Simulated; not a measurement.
**AlGaN₂ (ordering on wurtzite): G0W0 against its settings**

AlGaN₂, ordered on the wurtzite lattice (P3m1) with 4 atoms a cell, relaxed with r2SCAN; one-shot G0W0 without spin-orbit coupling. No spin polarisation and no zero-point or thermal motion; the cell was built from a prototype and may be hypothetical.

```cif
data_structure
_symmetry_space_group_name_H-M 'P3m1'
_symmetry_Int_Tables_number 156
_cell_length_a 3.1434
_cell_length_b 3.1434
_cell_length_c 5.0930
_cell_angle_alpha 90.000
_cell_angle_beta 90.000
_cell_angle_gamma 120.000
_cell_volume 43.58
loop_
_atom_site_label
_atom_site_type_symbol
_atom_site_symmetry_multiplicity
_atom_site_Wyckoff_symbol
_atom_site_fract_x
_atom_site_fract_y
_atom_site_fract_z
_atom_site_occupancy
Al1 Al 1 b 0.33333 0.66667 0.99727 1
Ga1 Ga 1 c 0.66667 0.33333 0.49927 1
N1 N 1 b 0.33333 0.66667 0.36903 1
N2 N 1 c 0.66667 0.33333 0.88442 1
```

Gaps are read over the mesh points alone. G0W0 values are finite-basis, finite-mesh values.
```csv
start,potentials,frequency model,mesh,empty bands,screening cutoff (eV),Kohn-Sham gap (eV),G0W0 gap (eV)
r2SCAN,PAW,contour deformation,6×6×4,98,100,3.39,4.50
r2SCAN,PAW,contour deformation,6×6×4,238,180,3.39,4.58
r2SCAN,PAW,contour deformation,6×6×4,463,260,3.39,4.57
HSE06,PAW,contour deformation,6×6×4,238,180,4.21,4.91
PBE,PAW,contour deformation,6×6×4,238,180,2.89,4.30
PBE0,PAW,contour deformation,6×6×4,238,180,4.92,5.10
r2SCAN,PAW,Godby-Needs pole,6×6×4,238,180,3.39,4.54
r2SCAN,PAW,contour deformation,9×9×4,70,80,3.39,4.44
r2SCAN,norm-conserving,contour deformation,6×6×4,238,180,3.44,4.65
```

The quasiparticle gap on this mesh is 4.57 eV (direct at Γ), against 3.39 eV from r2SCAN: +1.17 eV. Renormalisation factors Z lie between 0.77 and 0.84.

Raising bands and cutoff together moves the gap by +0.08 eV (100 to 180 eV), then -0.01 eV (180 to 260 eV); the last step is small, which bounds nothing strictly. Starting from HSE06 (4.21 eV against r2SCAN's 3.39 eV) gives 4.91 eV, +0.33 eV from G0W0@r2SCAN at the same screening cutoff. Starting from PBE (2.89 eV against r2SCAN's 3.39 eV) gives 4.30 eV, -0.28 eV from G0W0@r2SCAN at the same screening cutoff. Starting from PBE0 (4.92 eV against r2SCAN's 3.39 eV) gives 5.10 eV, +0.52 eV from G0W0@r2SCAN at the same screening cutoff. The Godby-Needs plasmon pole differs from contour deformation by -0.04 eV. Norm-conserving potentials (wave cutoff 1252 eV against 500 eV) shift the quasiparticle gap by +0.07 eV and the r2SCAN gap by +0.04 eV. r2SCAN runs take a wave cutoff of 500 eV.

With a shallow d shell on the cation, G0W0 converges slowly in bands and cutoff, so these values are in doubt.

Timing: 9 timed runs behind this (inputs of 4 atoms) needed 19 to 70 s of wall time each (median 39 s), on one NVIDIA H100 GPU, with 2 threads of AMD EPYC 7R13 (Zen 3). The hosts were shared with other jobs. The program was a development build.
